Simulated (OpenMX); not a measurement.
TiP:

```xyz
2
Lattice="2.1538 -1.9291 0.0000 2.1538 1.9291 0.0000 -1.9781 0.0000 4.2561" Properties=species:S:1:pos:R:3 pbc="T T T"
Ti    0.0000    0.0000    0.0000
P    -0.9891    0.0000    2.1281
```

The cell was built by a generator and needn't be a form met in nature.

Base run:

- Program: OpenMX 3.8.5
- Functional: PBE
- Dispersion: D4
- Potentials or basis: OpenMX 2013 PBE set, Ti7.0-s3p2d2, P7.0-s2p2d1f1, grid cutoff 400 Ry
- k mesh: 7 × 7 × 5
- Occupations: fermi-dirac, width 0.05 eV
- Spin: no spin polarisation

Its results: band gap on the k mesh none (metal or under the smearing width); pressure -5.3 GPa.

Q: The run is repeated on the same cell with these changes: dispersion from D4 to D3(BJ). What comes out?

A: Band gap on the k mesh none (metal or under the smearing width); pressure -7.3 GPa.

Caveats: the basis of atomic orbitals isn't converged, which shifts pressures, moduli and gaps; pairwise dispersion overbinds metals, which lowers pressure and volume.

Wall-clock times with 2 atoms in the input: PBE+D4 single point, 2.4 min; PBE+D3(BJ) single point, 2.5 min. They ran on one thread of Intel Xeon 6975P-C (Granite Rapids). The times give a sense of scale, and aren't a controlled comparison. The hosts were shared, so the times are rough.
